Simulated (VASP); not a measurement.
A run of VASP 6.6.1:

Contents of POSCAR:

```
HgS
1.0
    3.6461656500      0.0000000000      0.0000000000
   -1.8230828300      3.1576720800      0.0000000000
    0.0000000000      0.0000000000      5.8649832200
Hg S
1 1
Direct
    0.3333333300      0.6666666700      0.0000000000
    0.6666666700      0.3333333300      0.5000000000
```

File INCAR.step1:

```
  PREC = Accurate
  ENCUT = 600
  EDIFF = 1E-5
  ISMEAR = -1
  SIGMA = 0.05
  LREAL = F
  LASPH = T
  NELM = 60
  ALGO = Normal
  LWAVE = T
  LCHARG = F
  GGA = PE
```

Contents of INCAR.step2:

```
  PREC = Accurate
  ENCUT = 600
  EDIFF = 1E-6
  ISMEAR = -1
  SIGMA = 0.05
  LREAL = F
  LASPH = T
  NELM = 60
  ALGO = Normal
  ISIF = 3
  LWAVE = F
  LCHARG = F
  GGA = PS
  LHFCALC = T
  AEXX = 0.25
  PRECFOCK = Fast
  HFRCUT = -1
  IBRION = 2
  NSW = 40
  EDIFFG = -0.01
  ISTART = 1
```

KPOINTS

```
regular mesh
0
Gamma
  4 4 3
```

Potentials or basis: VASP PAW PBE potentials, release 64 (Hg, S).

Run with:

```bash
$ cat potpaw_PBE.64/Hg/POTCAR potpaw_PBE.64/S/POTCAR > POTCAR
$ cp INCAR.step1 INCAR
$ mpirun -np 1 vasp_std > vasp.out
$ cp INCAR.step2 INCAR
$ mpirun -np 1 vasp_std > vasp.out
```

Hardware: 1 thread of Intel(R) Xeon(R) Platinum 8488C (Sapphire Rapids), with other jobs on the host.

**Question.** How long does it take, and how much memory?

**Answer.** Wall time 30 min on 1 thread of Intel(R) Xeon(R) Platinum 8488C (Sapphire Rapids), on a shared host, peak memory 0.24 GiB. Counts: scf iterations 150, k points 8, ion steps 13.
